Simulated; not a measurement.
# Which state of NiC comes out lowest in this cell?

System: NiC, a test cell of our own (not relaxed); the cell holds 8 atoms.

```
CELL_PARAMETERS angstrom
4.71118 0.00000 0.00000
0.00000 4.71118 0.00000
0.00000 0.00000 2.35559
ATOMIC_POSITIONS crystal
Ni 0.00339 0.99163 0.01574
C 0.24656 0.24687 0.52499
Ni 0.99822 0.49977 0.03489
C 0.24656 0.75413 0.48970
Ni 0.50897 0.99512 0.03649
C 0.75642 0.25815 0.51033
Ni 0.50113 0.50061 0.02266
C 0.74401 0.75334 0.52543
```

Numbers behind element symbols give the atom's place in this list.

Computed with DFT, PBE, norm-conserving potentials, plane waves, scalar-relativistic (development build ahead of 0.2.0).

```
Plane-wave cutoff : 1400 eV
k-point mesh      : 1×1×1 (Γ-centred)
Occupations       : Fermi–Dirac smearing, 0.1 eV
```

Site moments are integrals over atomic spheres and don't add up to the total.

One k-point is far from converged for this cell: the case tests the SCF and predicts nothing for the material.

Only collinear orders within this cell were tried; the true ground state may need a larger cell. Sign patterns typed on Ni1 Ni3 Ni5 Ni7: +---; other orders that fit weren't typed. No run without spin polarisation was made.

Which state comes out lowest among 6 converged runs with various starts and settings? Give the order and the site moments.

Ferromagnetic, site moments Ni1 0.18, C2 0.64, Ni3 0.20, C4 0.63, Ni5 0.22, C6 0.62, Ni7 0.22, C8 0.65 μB, total 4.02 μB per cell.

Time and hardware: 3 timed runs behind this (PBE single point; inputs of 8 atoms) needed 2.8 to 15 s of wall time each, on 2 threads (processor not recorded).
